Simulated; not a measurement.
# MnSe: reading a single point

```yaml
crystal:
  lattice:
    - [0.00000, 3.01363, 3.01363]
    - [3.01363, 0.00000, 3.01363]
    - [3.01363, 3.01363, 0.00000]
  atoms:
    - { symbol: Mn, position: [0.00000, 0.00000, 0.00000] }
    - { symbol: Se, position: [0.25000, 0.25000, 0.25000] }
```

Method: PBE, with U_eff = 5.94 eV on Mn d (all-electron-ortho-atomic projectors), collinear spin; PAW, plane waves to 420 eV, 7×7×7 Γ-centred mesh, fermi-dirac occupations (width 0.0184 eV), atoms fixed.

Magnetic state (reached from a saved solution, and it need not be the lowest): Mn1 up.

**Question.** What is the band gap?

**Answer.** The gap is 0.81 eV, direct at the points sampled.

**Question.** How is the charge shared?

**Answer.** Bader charges in e: Mn +1.16, Se -1.16. In the mean Mn gives up most and Se takes most.

**Question.** What does the stress say?

**Answer.** The pressure is 1.0 GPa (compression positive), so with the atoms held at these fractions the cell would first expand.

**Question.** Describe some of the short contacts.

**Answer.** Mn–Se at 2.61 Å: least valence density 0.33 e/Å³ and ELF 0.29 there. These are pseudo-fields; inside the PAW spheres they differ from the all-electron ones.

**Question.** How large are the moments?

**Answer.** Mn1 +4.84 μB of spin moment in Bader basins; net size 5.00 μB a cell.

Origin: a known structure type with other elements, at an estimated volume, so it need not be a known compound.

The run behind this (2 atoms in its input) took 27 s of wall time on one thread (processor not recorded). The program was a development build.
